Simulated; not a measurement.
## TiTe: single point with PBE+U

The system is TiTe.

```
Ti Te
1.0
     0.00000    3.31060    3.31060
     3.31060    0.00000    3.31060
     3.31060    3.31060    0.00000
Ti Te
1 1
Direct
  0.00000 0.00000 0.00000
  0.25000 0.25000 0.25000
```

The cell comes from a database or a generator and needn't be the stable form of this composition.

* Program: an electronic-structure code
* Task: single point
* Functional: PBE
* Potentials or basis: built-in PAW
* Cutoff: 420 eV (not typed: the program's choice for these potentials)
* k mesh: 5 × 5 × 5
* Occupations: gaussian, width 0.05 eV
* Spin: collinear spin, random start
* Starting moments: [-1.04, 0.0] μB
* Hubbard terms: Ti d U = 6 eV

* Pressure: 3.2 GPa
* Band gap on the k mesh: 2.69 eV, indirect (least direct gap 2.86 eV)
* Net moment: -2.00 μB per cell
* Absolute moment: 2.13 μB per cell
* Site moments: Ti -1.72; Te +0.04 μB

Levels at points of the mesh, in eV from the valence-band top:
Spin up:
| k point | band 9 | band 10 | band 11 | band 12 | band 13 | band 14 | band 15 | band 16 | band 17 | band 18 |
| --- | --- | --- | --- | --- | --- | --- | --- | --- | --- | --- |
| (0.00, 0.00, 0.00) | -31.39 | -9.73 | -0.17 | -0.17 | -0.17 | 3.09 | 5.81 | 5.81 | 6.44 | 6.44 |
Spin down:
| k point | band 13 | band 14 | band 15 | band 16 | band 17 | band 18 |
| --- | --- | --- | --- | --- | --- | --- |
| (0.00, 0.00, 0.00) | -0.28 | -0.28 | -0.28 | 2.69 | 5.68 | 5.68 |

Eigenvalues of the final occupation matrices:
| site | spin | trace | eigenvalues |
| --- | --- | --- | --- |
| site 1 | 1 | 0.20 | 0.02 0.02 0.06 0.06 0.06 |
| site 1 | 2 | 2.20 | 0.07 0.07 0.07 0.99 0.99 |

Wall time 10 s on 2 threads of Arm Neoverse V1, with other jobs on the host, peak memory 0.46 GiB.

Caveat: the magnetic or orbital state may not be the lowest; odd divisions of the mesh miss points on the zone boundary, where band edges often lie, so the gap on the mesh can be too wide; spin-orbit coupling is left out, which moves the levels of the heavy elements; the U is typed as a test and isn't derived for this compound. A k mesh can miss the band edges.
